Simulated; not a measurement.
Theory: DFT PBE, scalar-relativistic, plane waves, PAW. All cells share a 420 eV cutoff and Γ-centred k meshes spaced at most about 0.3 Å⁻¹ (about 0.25 or finer for metals, 2π included). No spin polarisation.

All energies are static (0 K, no zero-point motion).

Problem. Order these relaxed structures of Si₂Br₃ by energy, lowest first, with the energy over the lowest of them.
A.

```cif
data_structure
_symmetry_space_group_name_H-M 'P321'
_symmetry_Int_Tables_number 150
_cell_length_a 6.4776
_cell_length_b 6.4776
_cell_length_c 4.5840
_cell_angle_alpha 90.000
_cell_angle_beta 90.000
_cell_angle_gamma 120.000
_cell_volume 166.57
loop_
_atom_site_label
_atom_site_type_symbol
_atom_site_symmetry_multiplicity
_atom_site_Wyckoff_symbol
_atom_site_fract_x
_atom_site_fract_y
_atom_site_fract_z
_atom_site_occupancy
Si1 Si 2 d 0.33333 0.66667 0.30676 1
Br1 Br 3 e 0.34045 0.34045 0.00000 1
```

B.

```cif
data_structure
_symmetry_space_group_name_H-M 'P6/mmm'
_symmetry_Int_Tables_number 191
_cell_length_a 7.6104
_cell_length_b 7.6104
_cell_length_c 3.5669
_cell_angle_alpha 90.000
_cell_angle_beta 90.000
_cell_angle_gamma 120.000
_cell_volume 178.91
loop_
_atom_site_label
_atom_site_type_symbol
_atom_site_symmetry_multiplicity
_atom_site_Wyckoff_symbol
_atom_site_fract_x
_atom_site_fract_y
_atom_site_fract_z
_atom_site_occupancy
Si1 Si 2 d 0.33333 0.66667 0.50000 1
Br1 Br 3 f 0.50000 0.00000 0.00000 1
```

Solution. B (0 meV/atom), A (14 meV/atom). Forms: B P6/mmm; A P321. Counting Br atoms around Si (those within 1.25 times the shortest such distance or 1.15 times the sum of covalent radii, 1.27 where that leaves under three; the shortest distance is added where it exceeds 1.18 times the sum of covalent radii): B has Si 6 from 2.8 Å; A has Si 3. Both come from invented guesses. The lowest form computed isn't among them: it has the corundum type, space group R-3c (No. 167), 27.7 Å³/atom and lies 68 meV/atom below the best shown. Even the lowest of the cells shown lies +0.13 eV/atom against the elements.

For metals, differences of a few meV/atom aren't resolved. No dispersion correction is applied, so the spacing and binding between layers, chains or molecules are poorly described (P321), and this can change margins and order among such cells. In P6/mmm, P321 an odd number of electrons in the primitive cell allows no gap without spin; a larger cell or a magnetic state could open one. Cells relaxed within their symmetry can be saddle points. Some candidate types were left out of the draw beforehand, so a known form may be missing.
